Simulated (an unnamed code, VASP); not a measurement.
**One calculation of ZrS2, two programs**

```xyz
3
Lattice="4.1899 0.0000 0.0000 -2.0949 3.7026 0.0000 0.0000 0.0000 3.6090" Properties=species:S:1:pos:R:3 pbc="T T T"
Zr    2.0950    1.2342    1.8045
S     0.0000    0.0000    1.8045
S     0.0000    2.4684    0.0000
```

Change from the starting cell: strain = -0.02.

Alike in both runs: task single point; functional PBE; k mesh 7 × 7 × 7; occupations fermi-dirac, width 0.05 eV; no spin polarisation.

|  | VASP | unnamed code |
| --- | --- | --- |
| version | VASP 6.6.1 | unnamed code |
| potentials or method | VASP PAW PBE potentials, release 64 (Zr_sv, S) | unnamed-code PAW |
| plane-wave cutoff (eV) | 520 | 420 |
| valence electrons in the cell | 24 | 24 |

VASP gave:

- gap on the k mesh at the Fermi level (eV): 0.21
- least direct gap on the mesh (eV): 0.21
- pressure (GPa): 2.8
- largest component of the traceless stress (GPa): 2.28
- rms of the force components (eV/Å): 0.140

Task: Which values does the unnamed code return?

Result: gap on the k mesh at the Fermi level (eV): 0.21; least direct gap on the mesh (eV): 0.21; pressure (GPa): 2.9; largest component of the traceless stress (GPa): 2.28; rms of the force components (eV/Å): 0.139.

Atom by atom the forces differ by 0.000 eV/Å (rms over components).

Caveats: an odd mesh through Γ misses points on the zone boundary, where band edges often lie (VASP); odd divisions of the mesh miss points on the zone boundary, where band edges often lie, so the gap on the mesh can be too wide (unnamed code).

Run times:

|  | VASP | unnamed code |
| --- | --- | --- |
| wall time | not given | 2.3 s |
| run on | 1 core | 2 threads |
| processor | Intel Xeon Platinum 8375C (Ice Lake) | Arm Neoverse V2 |
| launch command | `mpirun -np 1 vasp_std > vasp.out` | `dft run input.yaml --threads 2 --pin off --max-ram 5632MiB --backend cpu --events-out ev --progress --plain --runs-dir out` |

Each run was timed once on a host shared with other jobs, which can slow it. A time includes anything else that the run computed. The unnamed code was a development build.
